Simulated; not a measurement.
Computed with an electronic-structure code, DFT PBE, scalar-relativistic, plane waves, PAW. All cells share a 420 eV cutoff and Γ-centred k meshes spaced at most about 0.3 Å⁻¹ (about 0.25 or finer for metals, 2π included). No spin polarisation in the final relaxations.

All energies are static (0 K, no zero-point motion).

Two forms of BeSeS₃ were relaxed alike.

A.

```xyz
5
Lattice="3.2997 1.9051 3.8649 -3.2997 1.9051 3.8649 0.0000 -3.8102 3.8649" Properties=species:S:1:pos:R:3 pbc="T T T"
Be    0.0000    0.0000    9.6463
Se    0.0000    0.0000    6.0727
S    -1.6774   -0.9684    4.9481
S     0.0000    1.9369    4.9481
S     1.6774   -0.9684    4.9481
```

B.

```xyz
5
Lattice="4.3335 0.0000 0.0000 0.0000 4.3335 0.0000 0.0000 0.0000 4.3335" Properties=species:S:1:pos:R:3 pbc="T T T"
Be    2.1667    2.1667    2.1667
Se    0.0000    0.0000    0.0000
S     2.1667    0.0000    2.1667
S     2.1667    2.1667    0.0000
S     0.0000    2.1667    2.1667
```

Problem. Which would you expect to be lower, and how large is the difference?

Solution. A is lower, by 0.35 eV/atom. A has space group R3m (No. 160), 29.2 Å³/atom and no gap on its mesh; B has the cubic perovskite type, space group Pm-3m (No. 221), 16.3 Å³/atom and no gap. Counting S or Se atoms around Be (for each partner element, those within 1.25 times its shortest distance or 1.15 times the sum of covalent radii, where it is the nearest in units of that sum or under 1.3), A has Be 3 and B has Be 6. Even the lower one lies +0.13 eV/atom against the reference forms of the elements (uncorrected), so neither is stable at this level. In A, Be has 3 S at 2.05 Å; Se is surrounded by 3 S at 2.24 Å; S is surrounded by 1 Be at 2.05 Å and 1 Se at 2.24 Å. In B, around Be lie 6 S at 2.17 Å; Se is surrounded by 12 S at 3.06 Å; around S lie 2 Be at 2.17 Å, 4 Se at 3.06 Å and 8 S at 3.06 Å. Both come from invented guesses. A third cell relaxed alike, in Amm2, lies 28 meV/atom below the lower of the two.

Weakly bound directions are ill-defined at this level, which has no dispersion term (R3m), and this can change margins and order among such cells. The zero gap of R3m may come from the functional, which often closes small gaps. A magnetic state wasn't ruled out in cells without spin, among them Pm-3m. Cells relaxed within their symmetry can be saddle points.

Timing: 3 of the runs behind this (PBE cell relaxation; inputs of 5 atoms) took 14 s to 3.9 min of wall time each, on one thread of Intel Xeon 6975P-C (Granite Rapids). Launch command: `dft run input.yaml --threads 1 --pin off --max-ram 2560MiB --backend cpu --events-out ev --progress --plain --runs-dir out`. The hosts were shared, so the times are rough. The program was a development build.
